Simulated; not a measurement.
# MgCO3 (Magnesite): the cost of one run

All numbers are computed with an electronic-structure code through its Python package. The levels of theory stand in the script.

## 1. Starting point

Symmetry: R-3c, No. 167, trigonal system. The conventional cell has a = 4.633 Å, b = 4.633 Å, c = 15.016 Å, α = 90.00°, β = 90.00°, γ = 120.00°. Mg (site symmetry -3) is surrounded by 6 O at 2.10 Å. Around C (site symmetry 32) lie 3 O at 1.29 Å. O (site symmetry 2) is surrounded by 1 C at 1.29 Å.

The script reads mgco3.extxyz:

```xyz
10
Lattice="2.3165 1.3374319 5.00533333 -2.3165 1.3374319 5.00533333 0.0 -2.6748638 5.00533333" Properties=species:S:1:pos:R:3 pbc="T T T"
Mg    0.00000000    0.00000000    0.00000000
Mg    0.00000000    0.00000000    7.50800000
C     0.00000000    0.00000000    3.75400000
C     0.00000000   -0.00000000   11.26200000
O    -1.03037920    1.33743190    8.75933333
O    -0.64306040   -1.56105051    8.75933333
O     1.67343960    0.22361861    8.75933333
O     1.03037920   -1.33743190    6.25666667
O     0.64306040    1.56105051    6.25666667
O    -1.67343960   -0.22361861    6.25666667
```

## 2. The code

Input file lattice_mgco3.py:

```python
'''How the lattice of MgCO3 depends on the functional.'''

from dataclasses import dataclass
import logging
import sys

import dft as az
import numpy as np

logging.basicConfig(stream=sys.stdout, format='%(levelname)s:%(name)s:%(message)s')
logger = logging.getLogger('calc')
logger.setLevel(logging.INFO)


@dataclass(frozen=True)
class Options:
    scf_tol: float = 1e-05
    max_iterations: int = 100


opts = Options()

def edges_and_angles(cell):
    cell = np.asarray(cell)
    a, b, c = np.linalg.norm(cell, axis=1)
    cosines = cell[1] @ cell[2] / (b * c), cell[0] @ cell[2] / (a * c), cell[0] @ cell[1] / (a * b)
    return (a, b, c, *np.degrees(np.arccos(cosines)))

system = az.Crystal.from_extxyz('mgco3.extxyz')

base = system.calculation()
base = base.scf(tolerance=opts.scf_tol, max_iterations=opts.max_iterations, self_checks='high').occupations(az.OccupationsMethod.FIXED)
base = base.kpoints(6)
base = base.basis(35 * az.Ry)
base = base.relax(cell=True, max_displacement=0.3)

levels = [('blyp', 'd3bj'), ('pbesol', 'd3bj'), ('lda', 'none')]
logger.info('level            a       b       c    alpha   beta  gamma  V/atom  steps')
for name, dispersion in levels:
    seen = []
    run = base.functional(name, dispersion=dispersion).session().plan()
    outcome = run.execute(on_event=lambda e: seen.append(e) if e['event'] == 'relax_step' else None)
    cell = outcome.lattice.cell_ang
    label = name if dispersion == 'none' else f'{name}+{dispersion}'
    print('{:13s} {:7.4f} {:7.4f} {:7.4f} {:6.2f} {:6.2f} {:6.2f}'.format(label, *edges_and_angles(cell)), f'{abs(np.linalg.det(cell)) / len(outcome.lattice.sites):7.3f} {len(seen):5d}')
```

## 3. What the engine is handed

The engine receives this input (first run):

```yaml
crystal:
  lattice:
    - [2.3165, 1.3374319, 5.00533333]
    - [-2.3165, 1.3374319, 5.00533333]
    - [0.0, -2.6748638, 5.00533333]
  atoms:
    - { symbol: Mg, position: [0.0, 0.0, 0.0] }
    - { symbol: Mg, position: [0.5000000003329782, 0.5000000003329782, 0.5000000003329782] }
    - { symbol: C, position: [0.2500000001664891, 0.2500000001664891, 0.2500000001664891] }
    - { symbol: C, position: [0.7500000004994672, 0.7500000004994672, 0.7500000004994672] }
    - { symbol: O, position: [0.5276000001664891, 0.9724000001664891, 0.2500000001664891] }
    - { symbol: O, position: [0.25000000062507943, 0.5276000006250794, 0.9723999992493085] }
    - { symbol: O, position: [0.9723999997078988, 0.24999999970789877, 0.5276000010836698] }
    - { symbol: O, position: [0.4724000004994673, 0.027600000499467252, 0.7500000004994672] }
    - { symbol: O, position: [0.750000000040877, 0.47240000004087696, 0.02760000141664787] }
    - { symbol: O, position: [0.027600000958057584, 0.7500000009580576, 0.4723999995822866] }
basis:
  ecutwfc: 476.19925930478996
kpoints:
  mp_grid:
    grid: [6, 6, 6]
hamiltonian:
  xc: blyp
  dispersion: d3bj
scf:
  max_iter: 100
  self_checks: high
  convergence:
    dr2_threshold: 1.0e-05
  occupations:
    method: fixed
relax:
  max_displacement: 0.3
  cell: {}
```

## 4. The run

Started as:

```sh
$ python lattice_mgco3.py
```

**Question.** How long does this script take on 1 thread of Arm Neoverse V2, shared host, and how much memory does it need?

About 77 s, with a peak of 0.55 GiB.
